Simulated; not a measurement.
The elements of this relaxed trial crystal are hidden behind letters.

```
lattice vectors (Å)
   4.2397    0.0000    0.0000
   0.0000    4.2397    0.0000
   0.0000    0.0000   11.9774
fractional positions
X 0.5000 0.0000 0.8656
X 0.5000 0.0000 0.3783
X 0.0000 0.5000 0.6217
X 0.0000 0.5000 0.1344
Z 0.0000 0.0000 0.0000
Q 0.5000 0.5000 0.7435
Q 0.5000 0.5000 0.2565
Q 0.0000 0.0000 0.5000
```

Method: DFT PBE, scalar-relativistic, plane waves, PAW. Cutoff 420 eV, Γ-centred 6×6×4 mesh (8-atom cell), Gaussian smearing of 0.02 eV, no spin polarisation.

| Item | Value |
| --- | --- |
| Space group | P-4m2 (No. 115) |
| Conventional cell | a = 4.240 Å, c = 11.977 Å |
| Volume per atom | 26.91 Å³ |
| Density | 4.82 g/cm³ |
| Energy over the elements | −0.648 eV/atom |
| Gap on the 6×6×4 mesh of the 8-atom cell | 0.84 eV |

Energies are uncorrected and count from the elements' standard states at the same level.

**Question.** X is a d-block element of period 5, Z is a p-block element of period 4 and Q is a p-block element of period 3. Which elements are they?

**Answer.** X = Cd, Z = Se, Q = S, so the formula is Cd4SeS3. Density times volume gives a mean mass of 4.82 × 26.91/1.6605 = 78.1 u per atom, and this set has 78.1 u. Around Cd on its first site lie 2 S at 2.58 Å and 2 Se at 2.66 Å; around Se lie 4 Cd at 2.66 Å; around S on a site of symmetry 2mm lie 4 Cd at 2.57–2.58 Å; 2 more sites not described. Other sets within the hints have nearly the same mass, so mass alone doesn't settle it; this one was computed.

Kohn–Sham gaps at this level usually fall short of measured ones. A later test with randomly moved atoms came back to the same energy, though modes that don't fit the test's cell weren't probed.

Of two of the runs behind this (PBE cell relaxation; inputs of 8 atoms), the shorter took 9.3 s of wall time and the longer 79 s, on one thread of Intel Xeon 6975P-C (Granite Rapids). Launch command: `dft run input.yaml --threads 1 --pin off --max-ram 2560MiB --backend cpu --events-out ev --progress --plain --runs-dir out`. The hosts were shared, so the times are rough. The program was a development build.
